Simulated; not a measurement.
Free-standing sheet of SnF$_{2}$ (a trial structure of the 1H type), relaxed with PBE+D3(BJ):

```
Sn F
1.0
     3.62696    0.00000    0.00000
    -1.81348    3.14104    0.00000
     0.00000    0.00000   32.00000
Sn F
1 2
Direct
  0.00000 0.00000 0.50000
  0.33333 0.66667 0.53987
  0.33333 0.66667 0.46013
```

Theory: DFT PBE+D3(BJ), scalar-relativistic, plane waves, PAW. Cutoff 420 eV; k points 9×9×1 on the computed 3-atom cell (Γ-centred); Gaussian smearing, width 0.02 eV; no spin polarisation. No periodic images along c.

| Quantity | Value |
| --- | --- |
| Band gap on the sampled k points | 2.51 eV |
| Least direct gap | 2.79 eV |
| Ionisation potential from the Kohn-Sham band edge | 7.16 eV |
| Electron affinity from the Kohn-Sham band edge | 4.65 eV |

**Question.** What does PBE+D3(BJ) with spin-orbit coupling give at the same atoms (9×9×1 mesh, 420 eV)?

**Answer.** Band gap on the sampled k points 2.47 eV; least direct gap 2.74 eV; ionisation potential from the Kohn-Sham band edge 7.14 eV; electron affinity from the Kohn-Sham band edge 4.67 eV.

Wall times with 3 atoms in the input: PBE+D3(BJ) cell relaxation, 40 s; PBE+D3(BJ) single point with spin-orbit coupling, 2.2 min. They ran on one thread (processor not recorded). Each time covers all that its run computed. The program was a development build.
